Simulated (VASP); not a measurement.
Runs of VASP 6.6.1 on Ni5C2. The cell holds a slab with vacuum, 7 atoms: a = 2.492 Å, b = 2.492 Å, c = 24.136 Å, α = 90.00°, β = 90.00°, γ = 120.00°. The cell was built by a generator and needn't be a form met in nature.

| level | gap on the mesh (eV) | moment (μB) | largest force (eV/Å) |
| --- | --- | --- | --- |
| vdW-DF | none | 3.31 | 0.14 |
| optB88-vdW | none | (c) | 0.22 |
| optB86b-vdW | none | (b) | 0.32 |
| rev-vdW-DF2 | none | 3.33 | 0.30 |
| vdW-DF2 | none | (a) | 0.33 |

Alike in all rows: task single point; potentials or basis VASP PAW PBE potentials, release 64 (Ni, C); spin collinear, ferromagnetic start; cell as given; k mesh 12 × 12 × 1; cutoff (eV) 520; smearing fermi-dirac 0.05 eV.

Question: Estimate the missing entries.

Answer: (a) 3.17; (b) 3.35; (c) 3.28.

Caveats: the PAW data sets were made with another functional, which shifts forces and pressure a little.

A gap of «none» marks a metal or a gap under the smearing width.

Run times: 5 timed runs behind this (inputs of 7 atoms) took 9.3 to 11 min of wall time each (median 10 min), on one MPI rank of AMD EPYC 9R45 (Zen 5). Of these: rev-vdW-DF2 single point, 9.3 min; optB88-vdW single point, 11 min. This isn't a like-for-like benchmark. The hosts were shared, so the times are rough.
